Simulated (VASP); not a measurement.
Runs of VASP 6.6.1 on GaF. Symmetry: F-43m, No. 216, cubic system. The conventional cell has a = 5.154 Å, b = 5.154 Å, c = 5.154 Å, α = 90.00°, β = 90.00°, γ = 90.00°. Ga (site symmetry -43m) is surrounded by 4 F at 2.23 Å. Around F (site symmetry -43m) lie 4 Ga at 2.23 Å. The cell was built by a generator and needn't be a form met in nature.

| task | level | potentials or basis | cell | k mesh | cutoff (eV) | smearing | grid for exact exchange (PRECFOCK) | mesh quality | gap on the mesh (eV) | pressure (GPa) |
| --- | --- | --- | --- | --- | --- | --- | --- | --- | --- | --- |
| single point | PBE | VASP PAW PBE potentials, release 64 (Ga_d, F) | as given | 9 × 9 × 9 | 520 | fermi-dirac 0.05 eV | - | not flagged | 1.01 | 14.5 |
| electric field gradients | HSE03+D4 | VASP PAW PBE potentials, release 64 (Ga_d_GW, F_GW) | as given | 5 × 5 × 5 | 550 | tetrahedron | Fast | coarse | (a) | - |
| relaxation of the atoms | RPBE | VASP PAW PBE potentials, release 64 (Ga_d, F) | atoms relaxed | 9 × 9 × 9 | 520 | gaussian 0.05 eV | - | not flagged | (b) | 17.4 |
| relaxation of cell and atoms | PBE | VASP PAW PBE potentials, release 64 (Ga_d, F) | relaxed | 9 × 9 × 9 | 600 | gaussian 0.05 eV | - | not flagged | 2.39 | -0.1 |

Alike in all rows: no spin polarisation.

**Question.** Fill in the values left out.

**Answer.** (a) 1.90; (b) 1.03.

Caveats: some runs use coarse meshes; an odd mesh through Γ misses points on the zone boundary, where band edges often lie; the PAW data sets were made with another functional, which shifts forces and pressure a little (some runs); the cutoff is under 1.25 times the usual one of these potentials, so pressure, stress and relaxed cells hold a basis-set (Pulay) error (some runs); the relaxation stopped at its first step, so nothing moved (some runs).

A k mesh can miss the band edges, and the runs leave out spin-orbit coupling on Ga.

Cost: 4 timed runs behind this (inputs of 2 atoms) took 15 s to 5.9 min of wall time each, on one MPI rank of Intel Xeon Platinum 8375C (Ice Lake). Of these: RPBE relaxation, 15 s; PBE single point, 18 s; PBE cell relaxation, 69 s. Launch command: `mpirun -np 1 vasp_std > vasp.out`. Each time covers all that its run computed. The hosts were shared with other jobs, which can slow a run.
